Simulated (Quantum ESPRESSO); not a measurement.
The system is CuO.

```
Cu O
1.0
     3.42205    0.00000    0.00000
     0.00000    3.42205    0.00000
     0.00000    0.00000    4.26046
Cu O
2 2
Direct
  0.00000 0.50000 0.00000
  0.50000 0.00000 0.50000
  0.00000 0.00000 0.25000
  0.00000 0.00000 0.75000
```

Measurements of this composition are mostly on another form, of space group No. 15.

Base run:

| Item | Value |
| --- | --- |
| Program | Quantum ESPRESSO 7.5 |
| Functional | PBEsol |
| Potentials or basis | GBRV 1.5 PBEsol |
| Cutoff | 762 eV |
| Density cutoff | 6095 eV |
| k mesh | 8 × 8 × 6 |
| Occupations | fermi-dirac, width 0.05 eV |
| Spin | no spin polarisation |

Its results: band gap on the k mesh none (metal or under the smearing width); pressure -8.7 GPa.

**Question.** The run is repeated on the same cell with these changes: functional from PBEsol to LDA; potentials or basis from GBRV 1.5 PBEsol to GBRV 1.5 LDA. What comes out?

**Answer.** Band gap on the k mesh none (metal or under the smearing width); pressure -13.6 GPa.

Caveats: the run has no spin polarisation; semilocal functionals often make such compounds metallic where correlation or magnetic order opens a gap, which also shifts bond lengths.

Not every run made on this cell is shown here.

Wall time of the runs with 4 atoms in the input: PBEsol band structure, 2.9 min; LDA band structure, 3.1 min. They ran on one thread of Intel Xeon at 2.7 GHz. Each time covers all that its run computed. The hosts were shared, so the times are rough.
